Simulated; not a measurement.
## ThGe2 (ZrSi2-type structure)

Method: PBE, scalar-relativistic; no spin polarisation; PAW, 420 eV, Γ-centred 8×8×8 mesh, 0.05 eV Gaussian smearing; PAW files: the program's generated set soft_2.

```
Th Ge
1.0
     2.08831   -8.45268    0.00000
     2.08831    8.45268    0.00000
     0.00000    0.00000    4.02891
Th Ge
2 4
Direct
  0.60764 0.39236 0.25000
  0.39236 0.60764 0.75000
  0.95150 0.04850 0.25000
  0.04850 0.95150 0.75000
  0.24897 0.75103 0.25000
  0.75103 0.24897 0.75000
```

The start was a prototype's sites filled with these elements, not a measured cell.

The cell is relaxed to zero pressure at this level.

The cell has space group Cmcm (read at 0.01 Å). In it the stress is 0.00, 0.00, -0.07, 0.00, 0.00, 0.00 GPa and the largest force component 0.003 eV/Å. Each change below starts from this cell, without further relaxation. Stress is in GPa, positive in compression, in the order xx, yy, zz, yz, xz, xy; energies are counted from the cell above and are free energies with the smearing's entropy, which match forces and stress in a metal.

Q: What happens when atom 5 (Ge) is moved by 0.20 Å along z?

A: The energy changes by 26.5 meV per cell, and the force on it along the shift is -0.336 eV/Å (−F/u = 1.68 eV/Å²). Stress: 0.02, 0.16, 0.48, -0.61, 0.00, 0.00.
| atom | Fx (eV/Å) | Fy | Fz |
| --- | --- | --- | --- |
| Th1 | 0.000 | -0.030 | 0.101 |
| Th2 | 0.000 | -0.057 | 0.252 |
| Ge3 | 0.000 | -0.004 | 0.018 |
| Ge4 | 0.000 | 0.000 | -0.007 |
| Ge5 | 0.000 | 0.110 | -0.336 |
| Ge6 | 0.000 | -0.019 | -0.027 |
In a harmonic crystal the energy would rise by −½F·u = ½ × 1.68 × 0.20² eV = 33.6 meV, close to the run's value; the rest is anharmonic or numerical.

Q: What happens when atom 4 (Ge) is moved by 0.12 Å along y?

A: The energy changes by 40.9 meV per cell, and the force on it along the shift is -0.719 eV/Å (−F/u = 5.99 eV/Å²). Stress: -0.43, 0.99, 0.06, 0.00, 0.00, 0.00.
```
atom  Fx (eV/Å)      Fy     Fz
 Th1      0.000   0.063  0.000
 Th2      0.000   0.202  0.000
 Ge3      0.000   0.379  0.000
 Ge4      0.000  -0.719  0.000
 Ge5      0.000   0.037  0.000
 Ge6      0.000   0.039  0.000
```
In a harmonic crystal the energy would rise by −½F·u = ½ × 5.99 × 0.12² eV = 43.2 meV, close to the run's value; the rest is anharmonic or numerical.

Q: What stress follows from an engineering strain of -1 % in xy, atoms carried along?

A: 0.01, 0.02, -0.07, 0.00, 0.00, 0.67 GPa; the energy changes by 3.0 meV per cell.
```
atom  Fx (eV/Å)      Fy     Fz
 Th1     -0.021  -0.002  0.000
 Th2      0.021   0.002  0.000
 Ge3     -0.023  -0.001  0.000
 Ge4      0.023   0.001  0.000
 Ge5     -0.030  -0.005  0.000
 Ge6      0.030   0.005  0.000
```
The change of the stress over the strain gives a clamped-atom stiffness of about 67 GPa for this component.
In a harmonic crystal the energy would rise by V(½Cε² − σ₀ε), with σ₀ the stress of the unstrained cell, = 3.0 meV, which matches.

Q: What stress follows from an engineering strain of -2 % in zz, atoms carried along?

A: 1.23, 1.33, 3.28, 0.00, 0.00, 0.00 GPa; the energy changes by 27.8 meV per cell.
```tsv
atom	Fx (eV/Å)	Fy	Fz
Th1	0.000	-0.015	0.000
Th2	0.000	0.015	0.000
Ge3	0.000	-0.008	0.000
Ge4	0.000	0.008	0.000
Ge5	0.000	0.073	0.000
Ge6	0.000	-0.073	0.000
```
The change of the stress over the strain gives a clamped-atom stiffness of about 168 GPa for this component, a secant value that lies under the elastic constant in tension and over it in compression, by several per cent for each per cent of strain.
In a harmonic crystal the energy would rise by V(½Cε² − σ₀ε), with σ₀ the stress of the unstrained cell, = 28.5 meV, which matches.

Q: All atoms and the cell are disturbed at random:
```xyz
6
Lattice="2.1103 -8.4484 0.0132 2.0509 8.4338 -0.0632 -0.0482 -0.0182 3.9687" Properties=species:S:1:pos:R:3 pbc="T T T"
Th    2.0634   -1.8081    0.8578
Th    2.1684    1.7477    2.9534
Ge    2.1046   -7.5316    0.9539
Ge    1.9058    7.5981    2.9655
Ge    2.1118    4.2464    0.9981
Ge    1.9851   -4.3511    3.0273
```
Give the energy change, the stress and the forces.

A: 355.7 meV per cell; stress 3.74, 1.45, 3.68, 0.05, 1.75, 0.74 GPa.
```tsv
atom	Fx (eV/Å)	Fy	Fz
Th1	-0.275	-0.358	1.095
Th2	-1.448	0.357	-0.439
Ge3	0.749	-0.571	0.614
Ge4	0.716	0.228	-0.981
Ge5	-0.065	-0.120	-0.175
Ge6	0.324	0.463	-0.115
```

Q: All atoms and the cell are disturbed at random:
```xyz
6
Lattice="2.0629 -8.4013 0.1399 2.1087 8.4126 -0.1247 0.0147 -0.0631 3.9750" Properties=species:S:1:pos:R:3 pbc="T T T"
Th    2.1324   -1.7752    1.0621
Th    2.0714    1.7454    2.9270
Ge    2.0531   -7.5822    1.1495
Ge    2.0875    7.4955    2.8650
Ge    2.1041    4.2398    0.9546
Ge    2.1103   -4.2786    3.0123
```
Give the energy change, the stress and the forces.

A: 116.3 meV per cell; stress 2.28, 0.90, 2.95, 2.11, -0.40, -0.16 GPa.
| atom | Fx (eV/Å) | Fy | Fz |
| --- | --- | --- | --- |
| Th1 | -0.589 | -0.427 | -0.373 |
| Th2 | 0.184 | 0.258 | 0.458 |
| Ge3 | 0.023 | -0.192 | -0.381 |
| Ge4 | 0.417 | 0.332 | 0.262 |
| Ge5 | 0.046 | -0.084 | 0.039 |
| Ge6 | -0.080 | 0.113 | -0.004 |

No spin–orbit coupling, a notable omission for heavy elements.

Time and hardware: 7 timed runs behind this (PBE single point; inputs of 6 atoms) took 15 to 85 s of wall time each (median 50 s), on 4 threads of Intel Xeon Platinum 8175M (Skylake/Cascade Lake). Launch command: `dft run input.yaml --threads 4 --pin off --max-ram 6144MiB --backend cpu --events-out ev --progress --plain --runs-dir out`. The hosts were shared, so the times are rough. The program was a development build.
